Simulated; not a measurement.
# Na₃PaF₈ — coordination and Na-23 quadrupole coupling

Cell: a diffraction structure from the COD, its atoms then relaxed with PBE in this cell.

Space group I4/mmm (No. 139); a = 5.4415, c = 10.8482 Å.

```csv
site,Wyckoff,site symmetry,x,y,z
Na1,4d,-4m2,0.5000,0.0000,0.2500
Na3,2b,4/mmm,0.0000,0.0000,0.5000
Pa,2a,4/mmm,0.0000,0.0000,0.0000
F,16m,..m,0.2349,0.2349,0.1178
```

One atom of each set is listed; the run and its k-mesh use a cell of 12 atoms with edges of 6.65, 6.65, 6.65 Å.

The numbers come from a DFT calculation (r2SCAN, plane waves and PAW, scalar-relativistic, 500 eV cutoff, Γ-centred 5×5×5 k-points, Fermi–Dirac smearing 0.02 eV).

Q(Na-23) = 104.0 mb.

Task: Rank these Na sites by |C_Q|, smallest first.
A. Na1: 8 F at 2.40 Å
B. Na3: 8 F at 2.41 Å

Result: A (0.196 MHz, η = 0.00), B (0.517 MHz, η = 0.00).

An axis of threefold or higher order runs through Na1 and Na3, so V_zz lies along it and η is zero. Like point charges on the first shell alone (each adding as 1/d³) would give the same order.

Cost: a run of the calculation behind this (12 atoms in its input) took 27 s of wall time on one thread of Intel Xeon 6975P-C (Granite Rapids). The host was shared, so the time is rough. The program was a development build.
